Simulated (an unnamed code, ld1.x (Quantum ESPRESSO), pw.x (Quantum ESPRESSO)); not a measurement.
**Sb: does the TM potential hold in the solid?**

antimony, norm-conserving Troullier–Martins (Kleinman–Bylander form), made with ld1.x (Quantum ESPRESSO) 7.5 (PBEsol, scalar-relativistic). Core [Kr] 4d10, reference 5s2 5p3. Waves: 5p (bound): rc 2.60 bohr; 5d channel at 0.2 Ry: rc 2.40 bohr; 5s (bound): rc 1.75 bohr. Local part: the s channel. Core correction: a·sin(br)/r model core, default radius (core density twice the valence density).

Atomic tests: cutoffs needed: 25 Ry and 45 Ry (the cutoffs (Ry, on a coarse ladder) from which the occupation-weighted sum of valence levels, in a spherical-Bessel basis at the reference potential, stays within 10 and 1 mRy of its value at 400 Ry); ghost test: no extra level below or beside the all-electron valence levels (p, d, s, f tested) (spherical-Bessel basis up to 400 Ry, 20 bohr box); largest excitation error: -154 meV (all-electron minus pseudo) for 5s2 5p0, out of 7 test configurations.

Crystal test: sc Sb in pw.x 7.5, no spin, 11³ k-points, Fermi–Dirac smearing 0.01 Ry, cutoffs 55/220 Ry. The lattice is a test structure that the element need not adopt, and mesh and smearing are coarse.

pw.x input:

```
&control
  calculation='scf', prefix='x', pseudo_dir='./', outdir='./tmp', tstress=.true., disk_io='none'
/
&system
  ibrav=0, nat=1, ntyp=1, ecutwfc=55, ecutrho=220, nbnd=9,
  occupations='smearing', smearing='fd', degauss=0.01
/
&electrons
  conv_thr=1e-09, mixing_beta=0.4, electron_maxstep=70
/
ATOMIC_SPECIES
Sb 1.0 Sb.UPF
CELL_PARAMETERS angstrom
  3.06736489 0.00000000 0.00000000
  0.00000000 3.06736489 0.00000000
  0.00000000 0.00000000 3.06736489
ATOMIC_POSITIONS crystal
Sb 0.0000 0.0000 0.0000
K_POINTS automatic
11 11 11 0 0 0
```

```bash
pw.x < Sb.scf.in > Sb.scf.out
```

**Question.** How does the run end?

**Answer.** It converges; the pressure is -0.46 GPa against -0.01 GPa from all-electron LAPW.  The log shows:

```
     c_bands:  1 eigenvalues not converged
     c_bands:  1 eigenvalues not converged
     c_bands:  2 eigenvalues not converged
     [... 1 repeated lines left out ...]
     total energy              =     -17.62747552 Ry
     estimated scf accuracy    <       0.00226409 Ry
     iteration #  2     ecut=    55.00 Ry     beta= 0.40
     total energy              =     -17.62741584 Ry
     estimated scf accuracy    <       0.00078992 Ry
     iteration #  3     ecut=    55.00 Ry     beta= 0.40
     [... 1 repeated lines left out ...]
     total energy              =     -17.62743401 Ry
     estimated scf accuracy    <       0.00000480 Ry
     iteration #  4     ecut=    55.00 Ry     beta= 0.40
     [... 9 repeated lines left out ...]
     total energy              =     -17.62743959 Ry
     estimated scf accuracy    <       0.00000019 Ry
     iteration #  5     ecut=    55.00 Ry     beta= 0.40
     [... 4 repeated lines left out ...]
     total energy              =     -17.62743969 Ry
     estimated scf accuracy    <       0.00000008 Ry
     iteration #  6     ecut=    55.00 Ry     beta= 0.40
     [... 2 repeated lines left out ...]
     total energy              =     -17.62743969 Ry
     estimated scf accuracy    <          8.2E-09 Ry
     iteration #  7     ecut=    55.00 Ry     beta= 0.40
     the Fermi energy is     6.8559 ev
!    total energy              =     -17.62743970 Ry
     estimated scf accuracy    <          6.0E-10 Ry
     smearing contrib. (-TS)   =      -0.00294067 Ry
     The total energy is F=E-TS. E is the sum of the following terms:
     one-electron contribution =       4.12133384 Ry
     hartree contribution      =       0.35475434 Ry
     xc contribution           =      -9.86342907 Ry
     ewald contribution        =     -12.23715813 Ry
     convergence has been achieved in   7 iterations
          total   stress  (Ry/bohr**3)                   (kbar)     P=       -4.61
     Message from routine punch:
     Nothing written, as per user request (disk_io='none')
```

Run time: one of the runs behind this took 1.1 s (wall time) on one thread of Arm Neoverse V2. The machine was shared with other jobs, which can slow a run.
